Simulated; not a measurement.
input.yaml

```yaml
crystal:
  lattice:
    - [0.0, 3.132590055, 3.132590055]
    - [3.132590055, 0.0, 3.132590055]
    - [3.132590055, 3.132590055, 0.0]
  atoms:
    - { symbol: Au, position: [0.125, 0.125, 0.125] }
    - { symbol: Au, position: [0.875, 0.875, 0.875] }
hamiltonian:
  xc: rpbe
  pseudopotentials:
    kind: paw
    paw:
      Au: "pseudopotentials/Au.paw"
basis:
  ecutwfc: 420
  fft_grid_basis: typed
kpoints:
  mp_grid: { grid: [14, 14, 14], shift: [0, 0, 0] }
magnetization:
  spin_polarized: false
scf:
  occupations: { method: fermi_dirac, width: 0.1 }
```

and its output:

```
Engine: dft, aarch64-unknown-linux-gnu
Pseudopotentials: kind: paw
Pseudopotential: Au, paw, valence charge 19, recommended cutoff 420 eV (normal) 
Functional definition: RPBE
  parameter kappa = 0.804
  parameter beta = 0.06672455060314922
  exchange = rpbe_x(kappa = kappa, mu = beta*pi^2/3)
  correlation = pbe_c(beta = beta)
Crystal: 2 atoms, lattice volume = 61.481 Å³
Basis set: ecut = 420 eV, 1243 PW (Γ)
Bands: 23, of which v1, the nominal top of the filled ones, is band 19 counted from 1 (18 counted from 0)
Symmetry: 48 space group operations
Space group: Fd-3m (ITA 227), of the structure as read, at distance tolerance 3.9e-5 Å
k-points: 104 of 2744
Non-local potential: Au, projectors of the file, l = 0: 3, l = 1: 2, l = 2: 2, l = 3: 1
PAW form: soft (Blöchl's): semilocal exchange-correlation on the pseudo side does not see the compensation charge
PAW frozen core: Au, regenerated for the run's functional, and the local potential with it (the file was generated under x = pbe(κ = 0.804, μ = 0.2195149727645171), c = pbe(β = 0.06672455060314922))
PAW one-centre angular grid: Au, 590 points (default); XC on 64 Gauss nodes
Initial density: superposition of atomic densities (neutral atoms: chi_scale 0, normalization atom), corrected by the library's trained network
Initial wavefunctions: pseudopotential atomic-orbital guess
Functional: x = rpbe, c = pbe(β = 0.06672455060314922)
SCF iter   1: F=—  HF=-26325.818476 eV  |F-HF|=—  |Δ(HF+E_count)|=         —  Δρ=7.33e-3  dr2=4.53e-2  ethr=1.77e-3  ⟨swp⟩=5.9  Hψ=9506  notcnv=0
SCF iter   2: F=—  HF=-26325.810522 eV  |F-HF|=—  |Δ(HF+E_count)|=   7.95e-3  Δρ=2.55e-3  dr2=6.80e-3  ethr=1.19e-4  ⟨swp⟩=2.7  Hψ=4409  notcnv=0
SCF iter   3: F=—  HF=-26325.809407 eV  |F-HF|=—  |Δ(HF+E_count)|=   1.12e-3  Δρ=7.00e-4  dr2=2.42e-4  ethr=1.79e-5  ⟨swp⟩=2.0  Hψ=3502  notcnv=0
SCF iter   4: F=—  HF=-26325.809638 eV  |F-HF|=—  |Δ(HF+E_count)|=   2.31e-4  Δρ=1.63e-4  dr2=1.28e-5  ethr=6.36e-7  ⟨swp⟩=2.0  Hψ=4339  notcnv=0
SCF iter   5: F=—  HF=-26325.809657 eV  |F-HF|=—  |Δ(HF+E_count)|=   1.93e-5  Δρ=1.11e-5  dr2=7.28e-8  ethr=3.37e-8  ⟨swp⟩=3.0  Hψ=4735  notcnv=0
SCF iter   6: F=-26325.809658 eV  HF=-26325.809658 eV  |F-HF|=2.64e-9  |Δ(HF+E_count)|=   4.35e-7  Δρ=2.95e-6  dr2=5.45e-9  ethr=1.92e-10  ⟨swp⟩=1.0  Hψ=6387  notcnv=0
SCF 1 converged in 6 iterations: F = -26325.809658 eV  dr2 = 5.45e-9
SCF converged after 6 iterations
Free energy (F): -26325.809658 eV
Harris-Foulkes:  -26325.809658 eV  (|F-HF|=2.64e-9)
Internal energy: -26325.785194 eV  (E = F + TS)
E sigma→0 (E₀):  -26325.797426 eV
Entropy (-TS):   -0.024464 eV (-12.232 meV/atom)
Fermi energy:    8.734953 eV
--- Per-component energies (eV) ---
  E_band       = -816.213137
  E_kinetic    = 1209.725441
  E_local      = -5730.786249  (includes V_loc(G=0)·N_el)
  E_nonlocal   = 147.919485
  E_hartree    = 2413.921587
  E_xc         = -454.105387
  E_vxc        = -546.305868  (∫ρ·V_xc dr)
  E_paw        = -19442.897398  (= ΣΔE_a)
  E_vpaw       = -724.605184  (= ΣTr[D̂ρ^β])
  E_aug_tail   = 0.002852  (compensation charges beyond the density's cutoff)
  E_ewald      = -4469.471116
  E_core_change = -0.094409  (= ΣΔE_core)
  E_smearing   = -0.024464  (= −TS)
  E_closure    = -0.000000  (closes the sum)
  Σ components = -26325.809658   (vs F -26325.809658, Δ=0.00e0)
```

Command:

```sh
dft run input.yaml --threads 2 --pin off --max-ram 5120MiB --backend cpu --events-out ev --progress --plain --runs-dir out
```

On 2 threads of Arm Neoverse V1 (shared host) this took about 3.7 s of wall time and 5.5 s of CPU time.
